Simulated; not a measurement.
A crystal relaxed with r2SCAN in a PAW code has space group Fm-3m (No. 225) and a = 6.075 Å.

```tsv
atom	site	x	y	z
La	4a	0.0000	0.0000	0.0000
Xx	4b	0.5000	0.0000	0.0000
```

With r2SCAN the valence top lies at Γ and the conduction bottom at X, 0.11 eV higher; the smallest vertical gap, at X, is 0.36 eV. The HSE06 gap is indirect, 0.16 eV (Γ to X), below the direct gap of 0.53 eV at X. Meshes: r2SCAN 8×8×8, HSE06 6×6×6.

Question: Which element is Xx?
A. Sb
B. P
C. As
D. N

Answer: B. Xx is P: LaP in the rocksalt structure. Around La lie 6 P at 3.04 Å; around P lie 6 La at 3.04 Å.

No spin polarisation and no zero-point or thermal motion.

Spin-orbit coupling is left out.

The meshes of the hybrids are coarse, so their gaps aren't converged to the digits shown.

Timing: 6 timed runs behind this (inputs of 2 atoms) took 0.78 to 46 s of wall time each (median 2.1 s), on 4 threads of Arm Neoverse V1. The hosts were shared with other jobs. The program was a development build.
